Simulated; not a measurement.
## ScBi: the change of energy less free atoms and pressure with volume per atom

Results calculated with an electronic-structure code, not measured. Periodic Kohn-Sham DFT of a crystal at fixed atoms; pressure and stress are positive in compression; the energy is the free energy less that of spherical unpolarised free atoms; site moments are those in the method's own spheres, positive along +z.

Cell of the first row (space group Fm-3m, No. 225):
```
ScBi
1.0
      0.0000     2.9543     2.9543
      2.9543     0.0000     2.9543
      2.9543     2.9543     0.0000
Sc Bi
1 1
Direct
  0.00000 0.00000 0.00000
  0.50000 0.50000 0.50000
```

Settings of every row: method all-electron LAPW; functional PBE; relativity scalar; k mesh 10x10x10; filling fermi-dirac; smearing width 0.05 eV; basis error target 0.25 meV/atom; nucleus gaussian.

Atom start moment: 0 on all atoms.

Limits: no spin-orbit coupling on heavy atoms; the cell comes from a prototype or a list of computed structures and needn't be the stable phase.

| row | volume per atom (Å³) | energy less free atoms (eV/atom) | pressure (GPa) |
| --- | --- | --- | --- |
| 1 | 25.786 | -4.8794 | 4.071 |
| 2 | 26.869 | ? | ? |
| 3 | 27.417 | -4.8991 | -0.005 |
| 4 | 27.966 | -4.8971 | -1.112 |
| 5 | 29.062 | -4.8828 | -3.007 |

Question: what energy less free atoms and pressure should row 2 give?

Worked fit of energy less free atoms. Take u = (V_r/V)^(2/3) − 1 with V_r = 27.692 Å³ an atom, which is twice the finite (Eulerian) strain; such expansions in the strain, on which the Birch-Murnaghan equation of state is built, carry the rest volume and the bulk modulus. The shown rows have u = 0.04869, 0.00668, -0.00654, -0.03168. Least squares give energy less free atoms = −4.89858 − 0.1467 × u + 11.101 × u² eV/atom; a straight line predicts inner rows, each left out in turn, worse (root mean square 0.011 against 8.5e-05 eV/atom). All shown rows lie on it to the printed digit. Its lowest point lies at u = 0.0066, or V = 27.42 Å³ an atom, and the curvature there gives the bulk modulus at fixed shape and fractions, B = (4/9)(1 + u)² E″(u)/V = 58.4 GPa. The withheld row has u = 0.02032, so the fit gives −4.89858 − 0.1467 × (0.02032) + 11.101 × (0.02032)² = -4.8970 eV/atom.

The calculation gave -4.897 eV/atom. The fit meets it to the printed digit.

Worked fit of pressure. Take u = (V_r/V)^(2/3) − 1 with V_r = 27.692 Å³ an atom, which is twice the finite (Eulerian) strain; such expansions in the strain, on which the Birch-Murnaghan equation of state is built, carry the rest volume and the bulk modulus. The shown rows have u = 0.04869, 0.00668, -0.00654, -0.03168. Least squares give pressure = −0.5747 + 84.108 × u + 232.1 × u² GPa; a straight line predicts inner rows, each left out in turn, worse (root mean square 0.24 against 0.0056 GPa). The rows lie off it by 0.000, -0.002, 0.003, -0.001. The pressure vanishes at u = 0.0067, or V = 27.42 Å³ an atom, and there the bulk modulus at fixed shape and fractions is B = −V dP/dV = (2/3)(1 + u) dP/du = 58.5 GPa. The withheld row has u = 0.02032, so the fit gives −0.5747 + 84.108 × (0.02032) + 232.1 × (0.02032)² = 1.230 GPa.

The calculation gave 1.225 GPa. The fit lies 0.005 GPa (0.071 % of the column's range) above it; its largest miss of a shown row is 0.003 GPa.

Time and hardware: 5 timed runs behind this (inputs of 2 atoms) took 11 to 18 s of wall time each (median 14 s), on one thread (processor not recorded). Launch command: `dft run input.yaml --threads 1 --pin off --max-ram 2048MiB --backend cpu --events-out ev --progress --plain --runs-dir out`. The program was a development build.
